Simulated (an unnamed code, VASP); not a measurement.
# One calculation of MgSe, two programs

```
CELL_PARAMETERS angstrom
0.00000 2.64816 2.79163
2.64816 0.00000 2.79163
2.64816 2.64816 0.00000
ATOMIC_POSITIONS crystal
Mg 0.00000 0.00000 0.00000
Se 0.50000 0.50000 0.50000
```

Change from the starting cell: epitaxial_xy strain -3.2%.

Alike in both runs: task single point; functional PBE; k mesh 8 × 8 × 8; occupations fermi-dirac, width 0.02 eV; no spin polarisation.

|  | VASP | unnamed code |
| --- | --- | --- |
| version | VASP 6.6.1 | unnamed code |
| potentials or method | VASP PAW PBE potentials, release 64 (Mg, Se) | plane waves, PAW |
| plane-wave cutoff (eV) | 520 | 420 |
| valence electrons in the cell | 8 | 26 |

The unnamed code gave:

```
gap on the k mesh at the Fermi level (eV)       : 1.66
pressure (GPa)                                  : 4.9
largest component of the traceless stress (GPa) : 3.74
```

**Question.** Which values does VASP return?

**Answer.** gap on the k mesh at the Fermi level (eV): 1.64; pressure (GPa): 4.8; largest component of the traceless stress (GPa): 3.74.

The two sets of potentials don't hold the same shells in valence.

A k mesh can miss the band edges.
